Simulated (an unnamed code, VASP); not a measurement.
Two plane-wave programs on Sn3O

```
Sn O
1.0
     0.00000    3.49832    3.49832
     3.49832    0.00000    3.49832
     3.49832    3.49832    0.00000
Sn O
3 1
Cartesian
  3.4983 3.4983 3.4983
  1.7492 1.7492 1.7492
  5.2475 5.2475 5.2475
  0.0000 0.0000 0.0000
```

Alike in both runs: functional PBE; k mesh 10 × 10 × 10; occupations gaussian, width 0.1 eV; no spin polarisation.

The unnamed code relaxed the structure, and its values are those at the end. VASP's run is a single point on that final structure, the one shown.

|  | VASP | unnamed code |
| --- | --- | --- |
| version | VASP 6.6.1 | unnamed code |
| potentials or method | VASP PAW PBE potentials, release 64 (Sn_d, O) | scalar-relativistic, plane waves, PAW |
| plane-wave cutoff (eV) | 520 | 420 |
| valence electrons in the cell | 48 | 48 |

The unnamed code gave:

* gap on the k mesh at the Fermi level (eV): none
* pressure (GPa): 0.0

Question: Estimate VASP's values.

Answer: gap on the k mesh at the Fermi level (eV): none; pressure (GPa): -0.1.

A gap of «none» marks a metal or a gap that the smearing closes.
